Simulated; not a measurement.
**Forms of ZrSi7: one energy to predict**

Level of theory: DFT PBE, scalar-relativistic, plane waves, PAW. All cells share a 420 eV cutoff and Γ-centred k meshes spaced about 0.3 Å⁻¹ or finer (0.25 for metals, 2π included). No spin polarisation.

All energies are static (0 K, no zero-point motion). Rows are sorted by volume; energies count from the lowest form computed. Coordination counts Si atoms around Zr (those within 1.25 times the shortest such distance or 1.15 times the sum of covalent radii, 1.27 where that leaves under three; a plus sign parts nearer from farther groups).

| row | form | source | atoms | coordination | V (Å³/atom) | gap on mesh (eV) | ΔE (meV/atom) |
| --- | --- | --- | --- | --- | --- | --- | --- |
| 1 | Fm-3m | invented | 8 | Zr 12 | 15.3 | 0 | ? |
| 2 | P4/mmm | invented | 8 | Zr 4+8 | 15.3 | 0 | 149 |
| 3 | P6/mmm | invented | 8 | Zr 2+12 | 15.4 | 0 | 0 |
| 4 | P-6m2 | invented | 8 | Zr 12 | 15.7 | 0 | 154 |
| 5 | R3m | invented | 8 | Zr 13 | 16.2 | 0 | 53 |

The cell of row 1:

Space group Fm-3m (No. 225). a = 7.887 Å, b = 7.887 Å, c = 7.887 Å, α = 90.00°, β = 90.00°, γ = 90.00°
| atom | site | symmetry | x | y | z |
| --- | --- | --- | --- | --- | --- |
| Zr | 4a | m-3m | 0.0000 | 0.0000 | 0.0000 |
| Si | 24d | m.mm | 0.0000 | 0.2500 | 0.7500 |
| Si | 4b | m-3m | 0.5000 | 0.0000 | 0.0000 |

Problem. Estimate the missing energy, and say where the row ranks.

Solution. 136 meV/atom, which puts it above row 5 and below row 2. Counting Si atoms around Zr, row 1 has Zr 12 and the lowest form (row 3) has Zr 2+12. The lowest form (row 3) holds Si–Si nets (shortest 2.52 Å); in row 1 the shortest Si–Si distance is 2.79 Å, near bonding range too.

An observed structure of this formula, if there is one, may be missing.

For metals, differences of a few meV/atom aren't resolved. Even the lowest of the cells shown lies +0.04 eV/atom against the elements. Cells relaxed within their symmetry can be saddle points. Some candidate types were left out of the draw beforehand, so a known form may be missing.

At 136 meV/atom, the Fm-3m form ranks third of the five. Its Zr and Si atoms together occupy an fcc lattice, so every atom has twelve equidistant neighbours. That suits a close-packed metal better than silicon, which gains most from fewer, shorter, directional bonds. The Si–Si contacts of 2.79 Å are well beyond a normal single bond, whereas the nets in P6/mmm reach 2.52 Å and probably recover more covalent bonding.

Energy also falls as the total number of Si neighbours around Zr rises, across all five rows, while volume gives no such ordering: R3m is the least dense form yet the second lowest in energy. Better Zr–Si bonding may therefore contribute, but the coordination counts can't separate it from changes in the silicon framework.

None of these forms is thermodynamically stable, since even the lowest lies above the elements. The relevant competitor is a mixture of ZrSi2 and diamond-type silicon, and because ZrSi2 forms exothermically, the driving force for decomposition is larger than the comparison with the elements suggests.

Run times: 10 of the runs behind this (inputs of 8 atoms; 1 unconverged or failed) lasted 2.7 to 30 s of wall time each (median 17 s), on one thread of AMD EPYC 9R45 (Zen 5). Launch command: `dft run input.yaml --threads 1 --pin off --max-ram 2560MiB --backend cpu --events-out ev --progress --plain --runs-dir out`. The hosts were shared with other jobs. The program was a development build.
